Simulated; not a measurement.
B2SbAs, ordered on the zincblende lattice (P-4m2) with 8 atoms a cell at its r2SCAN geometry, run in a PAW code at 4 levels of theory. All values are calculated for a non-magnetic cell, which may be hypothetical.

The PBE+SOC input:
```yaml
crystal:
  lattice:
    - [3.5497610777, 0.0, 0.0]
    - [0.0, 3.5497610777, 0.0]
    - [0.0, 0.0, 10.0549289339]
  atoms:
    - { symbol: As, position: [0.5, 0.0, 0.1162333026] }
    - { symbol: B, position: [0.5, 0.5, 0.0] }
    - { symbol: As, position: [0.0, 0.5, 0.8837666974] }
    - { symbol: B, position: [0.0, 0.0, 0.7687795219] }
    - { symbol: Sb, position: [0.5, 0.0, 0.6335451327] }
    - { symbol: B, position: [0.5, 0.5, 0.5] }
    - { symbol: Sb, position: [0.0, 0.5, 0.3664548673] }
    - { symbol: B, position: [0.0, 0.0, 0.2312204781] }
kpoints:
  mp_grid: { grid: [8, 8, 4] }
  band_path:
    path:
      - [0.0, 0.0, 0.0]
      - [0.0, 0.5, 0.0]
      - [0.5, 0.5, 0.0]
      - [0.0, 0.0, 0.5]
      - [0.0, 0.5, 0.5]
      - [0.5, 0.5, 0.5]
      - [0.0, 0.0, 0.375]
    npoints: 1
hamiltonian:
  xc: pbe
scf:
  occupations: { method: fermi_dirac, width: 0.02 }
  n_extra_bands: 12
magnetization:
  noncollinear: true
  spin_orbit: true
output:
  forces: true
  stress: true
  eigenvalues: true
```

Main results, then, where recorded, the levels near the gap in eV from the Fermi energy (columns number the bands from 0), one row a point of the path (Γ, X, M, Z, R, A, Γ–Z (0.75)):
```
Crystal: 8 atoms, lattice volume = 126.700 Å³
Symmetry: 8 space group operations + 8 with time reversal
Magnetic group: BNS 115.284 (UNI 944)
```
```
Basis set: ecut = 420 eV, 2509 PW (Γ)
k-points: 45 of 256 (time reversal used)
SCF 1 converged in 9 iterations: F = -23308.155220 eV  dr2 = 3.37e-8
Free energy (F): -23308.155220 eV
Fermi energy:    11.268201 eV
--- Forces (eV/Å), atoms counted from 1 ---
  atom   1  As      0.00000      0.00000      0.00610
  atom   2  B       0.00000      0.00000      0.00000
  atom   3  As      0.00000      0.00000    -0.00610
  atom   4  B       0.00000      0.00000      0.02808
  atom   5  Sb      0.00000      0.00000      0.00105
  atom   6  B       0.00000      0.00000      0.00000
  atom   7  Sb      0.00000      0.00000    -0.00105
  atom   8  B       0.00000      0.00000    -0.02808
--- Stress (GPa, compression-positive) ---
        1.568826       0.000000       0.000000
        0.000000       1.568826       0.000000
        0.000000       0.000000       1.768851
  P = ⅓ Tr σ = 1.6355 GPa (16.355 kbar)
```
```tsv
band_62	band_63	band_64	band_65	band_66	band_67	band_68	band_69	band_70	band_71	band_72	band_73	band_74	band_75	band_76	band_77
-2.912	-2.912	-2.652	-2.652	-0.655	-0.655	-0.371	-0.371	-0.280	-0.280	0.326	0.326	0.463	0.463	1.109	1.109
-2.923	-2.923	-2.230	-2.230	-2.222	-2.222	-1.619	-1.619	-1.608	-1.608	1.316	1.316	1.391	1.391	2.683	2.683
-5.292	-5.292	-4.397	-4.397	-4.388	-4.388	-4.156	-4.156	-4.152	-4.152	0.540	0.540	0.588	0.588	0.955	0.955
-2.020	-2.020	-1.790	-1.790	-1.754	-1.754	-1.250	-1.250	-1.015	-1.015	0.302	0.302	0.343	0.343	1.573	1.573
-3.498	-3.498	-2.921	-2.921	-2.914	-2.914	-1.638	-1.638	-1.624	-1.624	1.801	1.801	1.859	1.859	2.902	2.902
-5.047	-5.047	-4.999	-4.999	-4.818	-4.818	-4.585	-4.585	-4.539	-4.539	1.567	1.567	1.830	1.830	2.027	2.027
-2.096	-2.096	-1.909	-1.909	-1.475	-1.475	-1.062	-1.062	-0.863	-0.863	0.300	0.300	0.364	0.364	1.473	1.473
```

With PBE+SOC the valence top lies at Γ and the conduction bottom at Γ–Z (0.75 of the way from Γ), 0.58 eV higher; the smallest vertical gap, at Γ, is 0.61 eV.

Problem. Another run on the same cell gave
```
Basis set: ecut = 500 eV, 3245 PW (Γ)
k-points: 45 of 256 (time reversal used)
SCF 1 converged in 7 iterations: F = -23352.314440 eV  dr2 = 7.35e-8
Free energy (F): -23352.314440 eV
Fermi energy:    10.849579 eV
--- Forces (eV/Å), atoms counted from 1 ---
  atom   1  As      0.00000      0.00000      0.00162
  atom   2  B       0.00000      0.00000      0.00000
  atom   3  As      0.00000      0.00000    -0.00162
  atom   4  B       0.00000      0.00000    -0.00215
  atom   5  Sb      0.00000      0.00000    -0.00048
  atom   6  B       0.00000      0.00000      0.00000
  atom   7  Sb      0.00000      0.00000      0.00048
  atom   8  B       0.00000      0.00000      0.00215
--- Stress (GPa, compression-positive) ---
       -0.083640       0.000000       0.000000
        0.000000      -0.083640       0.000000
        0.000000       0.000000       0.104259
  P = ⅓ Tr σ = -0.0210 GPa (-0.210 kbar)
```
```tsv
band_31	band_32	band_33	band_34	band_35	band_36	band_37	band_38
-2.565	-2.565	-0.157	0.000	0.000	0.811	1.000	1.642
-2.719	-1.961	-1.958	-1.351	-1.338	1.891	1.960	3.317
-5.209	-4.184	-4.162	-4.105	-4.105	1.038	1.087	1.537
-1.580	-1.580	-1.570	-0.811	-0.811	0.790	0.865	2.135
-3.307	-2.724	-2.717	-1.357	-1.343	2.394	2.444	3.570
-4.924	-4.808	-4.794	-4.460	-4.460	2.117	2.397	2.599
-1.751	-1.751	-1.109	-0.643	-0.643	0.790	0.885	2.043
```
Which level of theory and mesh gave it?

Solution. It is r2SCAN, on 8×8×4; the blocks that differ from the first input, but for the band path:
```yaml
hamiltonian:
  xc: r2scan
scf:
  occupations: { method: fixed }
  n_extra_bands: 6
```
(magnetization left out)
The r2SCAN gap is indirect, 0.79 eV (Γ to Γ–Z (0.75 of the way from Γ)), below the direct gap of 0.81 eV at Γ. The mean stress is close to zero (-0.02 GPa).

HSE06. Against the first input these blocks differ (the band path and keys that only write files left aside):
```yaml
kpoints:
  mp_grid: { grid: [4, 4, 2] }
hamiltonian:
  xc: hse06
scf:
  occupations: { method: fixed }
  n_extra_bands: 6
```
(magnetization left out)

```
Basis set: ecut = 420 eV, 2509 PW (Γ)
k-points: 12 of 32
SCF 1 stopped early in 5 iterations: F = -23302.858995 eV  dr2 = 1.76e-5
Exchange kernel: α = 0.2500, screened, ω = 0.2079 Å⁻¹, Wigner–Seitz truncation, v(0) = 1028.0244 eV·Å³, q-mesh 4×4×2
SCF 2 stopped early in 7 iterations: F = -23314.576639 eV  dr2 = 9.95e-7
hybrid outer 1: dexx = +1.955e-2 eV, tail = 1.24e-4 eV
SCF 3 converged in 5 iterations: F = -23314.576878 eV  dr2 = 1.73e-9
hybrid outer 2: dexx = +1.333e-6 eV, tail = 3.98e-8 eV, Δε = 1.47e-3 eV, ΔF = 4.11e-3 eV/Å
Free energy (F): -23314.576878 eV
Fermi energy:    10.554942 eV
--- Forces (eV/Å), atoms counted from 1 ---
  atom   1  As      0.00000      0.00000      0.00196
  atom   2  B       0.00000      0.00000      0.00000
  atom   3  As      0.00000      0.00000    -0.00196
  atom   4  B       0.00000      0.00000    -0.00799
  atom   5  Sb      0.00000      0.00000    -0.00400
  atom   6  B       0.00000      0.00000      0.00000
  atom   7  Sb      0.00000      0.00000      0.00400
  atom   8  B       0.00000      0.00000      0.00799
--- Stress (GPa, compression-positive) ---
       -0.884235       0.000000       0.000000
        0.000000      -0.884235       0.000000
        0.000000       0.000000      -1.952017
  P = ⅓ Tr σ = -1.2402 GPa (-12.402 kbar)
```
```tsv
band_31	band_32	band_33	band_34	band_35	band_36	band_37	band_38
-2.645	-2.645	-0.129	0.000	0.000	1.305	1.481	2.096
-2.785	-1.990	-1.985	-1.391	-1.383	2.455	2.543	3.879
-5.407	-4.313	-4.292	-4.236	-4.236	1.461	1.515	1.959
-1.594	-1.594	-1.564	-0.809	-0.809	1.283	1.326	2.629
-3.385	-2.784	-2.783	-1.396	-1.388	2.982	3.052	4.127
-5.096	-4.972	-4.955	-4.615	-4.615	2.559	2.864	3.067
-1.774	-1.774	-1.082	-0.637	-0.637	1.279	1.352	2.504
```

The HSE06 gap is indirect, 1.28 eV (Γ to Γ–Z (0.75 of the way from Γ)), below the direct gap of 1.31 eV at Γ. With the atoms held, the mean pressure is -1.2 GPa (compression positive). The stress of a hybrid is loosely converged here.

PBE0. Against the first input these blocks differ (the band path and keys that only write files left aside):
```yaml
kpoints:
  mp_grid: { grid: [4, 4, 2] }
hamiltonian:
  xc: pbe0
scf:
  occupations: { method: fixed }
  n_extra_bands: 6
```
(magnetization left out)

```
Basis set: ecut = 420 eV, 2509 PW (Γ)
k-points: 12 of 32
SCF 1 stopped early in 5 iterations: F = -23302.858608 eV  dr2 = 1.77e-5
SCF 2 stopped early in 7 iterations: F = -23313.126345 eV  dr2 = 3.16e-6
hybrid outer 1: dexx = +2.836e-2 eV, tail = 1.59e-4 eV
SCF 3 converged in 6 iterations: F = -23313.126675 eV  dr2 = 7.70e-10
hybrid outer 2: dexx = +4.152e-6 eV, tail = 7.53e-8 eV, Δε = 2.36e-3 eV, ΔF = 4.62e-3 eV/Å
Free energy (F): -23313.126676 eV
Fermi energy:    10.220563 eV
--- Forces (eV/Å), atoms counted from 1 ---
  atom   1  As      0.00000      0.00000      0.00137
  atom   2  B       0.00000      0.00000      0.00000
  atom   3  As      0.00000      0.00000    -0.00137
  atom   4  B       0.00000      0.00000    -0.01209
  atom   5  Sb      0.00000      0.00000    -0.00311
  atom   6  B       0.00000      0.00000      0.00000
  atom   7  Sb      0.00000      0.00000      0.00311
  atom   8  B       0.00000      0.00000      0.01209
--- Stress (GPa, compression-positive) ---
       -1.018271       0.000000       0.000000
        0.000000      -1.018271       0.000000
        0.000000       0.000000      -2.054530
  P = ⅓ Tr σ = -1.3637 GPa (-13.637 kbar)
```
```tsv
band_31	band_32	band_33	band_34	band_35	band_36	band_37	band_38
-2.689	-2.689	-0.113	0.000	0.000	1.995	2.163	2.776
-2.820	-2.008	-2.002	-1.420	-1.412	3.139	3.228	4.578
-5.480	-4.356	-4.335	-4.278	-4.278	2.138	2.194	2.635
-1.616	-1.616	-1.577	-0.825	-0.825	1.972	2.008	3.324
-3.427	-2.819	-2.818	-1.425	-1.417	3.677	3.751	4.827
-5.157	-5.029	-5.012	-4.668	-4.668	3.249	3.560	3.764
-1.802	-1.802	-1.082	-0.646	-0.646	1.967	2.035	3.195
```

With PBE0 the valence top lies at Γ and the conduction bottom at Γ–Z (0.75 of the way from Γ), 1.97 eV higher; the smallest vertical gap, at Γ, is 2.00 eV. The mean pressure at these positions is -1.4 GPa, compression counted positive. The stress of a hybrid is loosely converged here.

The hybrids run on coarser meshes, which limits their stresses and small splittings of levels.

Totals of different functionals, or with and without spin-orbit coupling, can't be compared.

Only the levels marked +SOC include spin-orbit coupling.

Time and hardware: 7 timed runs behind this (inputs of 8 atoms) took 10 to 64 s of wall time each (median 19 s), on 4 threads of AMD EPYC 7B13 (Zen 3). For example: PBE band structure, 10 s; r2SCAN single point, 14 s; PBE relaxation, 17 s; r2SCAN relaxation, 19 s; PBE0 single point, 60 s; HSE06 single point, 64 s. Launch command: `dft run input.yaml --threads 4 --pin off --max-ram 6451MiB --backend cpu --events-out ev --progress --plain --runs-dir out`. Each time covers all that its run computed. The hosts were shared with other jobs. The program was a development build.
